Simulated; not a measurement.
**TlF: a single-point run**

The task is a single-point run on TlF. The structure is shown as the input types it. The cell is built on a prototype (zincblende) and needn't be the phase found in nature.

Computed with an electronic-structure code (density functional or hybrid calculation with the settings of its input, plane waves (as first typed), unless a step's input says otherwise).

4 further runs of the same task are left out: 4 that didn't finish.

**1. The system as given**

The structure is cubic, space group F-43m (No. 216). The conventional cell has a = 6.026 Å, b = 6.026 Å, c = 6.026 Å, α = 90.00°, β = 90.00°, γ = 90.00°. Around Tl (site symmetry -43m) lie 4 F at 2.61 Å. F (site symmetry -43m) is surrounded by 4 Tl at 2.61 Å.

Coordinates:

```xyz
2
Lattice="0.0000 3.0129 3.0129 3.0129 0.0000 3.0129 3.0129 3.0129 0.0000" Properties=species:S:1:pos:R:3 pbc="T T T"
Tl    0.0000    0.0000    0.0000
F     1.5064    1.5064    1.5064
```

**2. Running it**

input.yaml

```yaml
crystal:
  lattice:
    - [0.0, 3.012893239, 3.012893239]
    - [3.012893239, 0.0, 3.012893239]
    - [3.012893239, 3.012893239, 0.0]
  atoms:
    - { symbol: Tl, position: [0.0, 0.0, 0.0] }
    - { symbol: F, position: [0.25, 0.25, 0.25] }
kpoints:
  mp_grid: { grid: [6, 6, 6] }
hamiltonian:
  xc: r2scan
scf:
  occupations: { method: fixed }
  n_extra_bands: 4
  convergence: { dr2_threshold: 0.01 }
  max_iter: 97
output:
  forces: true
  stress: true
  eigenvalues: true
```

The run is started by

```
$ dft run input.yaml --threads 4 --pin off --max-ram 3686MiB --backend cpu --events-out ev --progress --plain --runs-dir out
```

**Question.** How will this run end, and is anything wrong with its input?

The program finished normally, with warnings (force scf threshold loose, stress scf threshold loose). Its log warns: «scf.convergence.dr2_threshold = 1e-2 eV is looser than this run's default, which is 1e-7 eV or tighter. The error in the forces grows as the threshold's square root ...»

The threshold asked is loose, but the program put off the close and ended at dr2 = 4.1e-7, so little accuracy was lost here.

Run again and compare: delete scf.convergence.dr2_threshold (the default then holds).

Timing: of two timed runs behind this (inputs of 2 atoms), the shorter took 2.8 s of wall time and the longer 3.2 s, on 4 threads (processor not recorded). Among them: r2SCAN single point, 3.2 s. The program was a development build.
